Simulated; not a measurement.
This input for HfN (WC-type structure) was spoiled on purpose:

```yaml
crystal:
  lattice:
    - [3.099014986863, -2.886750779173e-11, 0.0]
    - [-1.549507493406, 2.683825705346, 0.0]
    - [0.0, 0.0, 2.9130017211]
  atoms:
    - { symbol: Hf, position: [-3.700743415525e-17, 0.0, 0.0] }
    - { symbol: "N", position: [0.6666666666667, 0.3333333333333, 0.5] }
basis:
  ecutwfc: 420
  ecutrho_ratio: 4
kpoints:
  mp_grid: { grid: [0, 14, 12] }
hamiltonian:
  xc: pbe
scf:
  occupations: { method: gaussian, width: 0.05 }
  max_iter: 100
output:
  forces: true
  stress: true
```

Launched as:
```sh
dft run input.yaml --threads 2 --pin off --max-ram 2662MiB --backend cpu --events-out ev --progress --plain --runs-dir out
```

Question: What is wrong with it?

Answer: A k-mesh with a zero. Against the sound input: kpoints.mp_grid.grid: [14, 14, 12] → [0, 14, 12] (the cap on iterations is only a precaution).

What the program printed:

```
Error: invalid value for `kpoints.mp_grid.grid`: each dimension must be in 1..=255
```

The input was refused before any iteration. Run time: 0.05 s on 2 threads of Arm Neoverse V2 (shared host), peak memory 0.075 GiB. The run before the change (PBE, 420 eV, 14×14×12 mesh) gave:

```tsv
run	P (GPa)	gap on the mesh (eV)	cell moment (μB)	largest force component (eV/Å)
sound	0.0	metal	–	0.000
```

This is a trial structure; measured cells of the compound in the Crystallography Open Database are in space group Fm-3m (rock salt).

Of that run: The cell is a metal with an odd number of electrons, and spin polarisation wasn't tried.
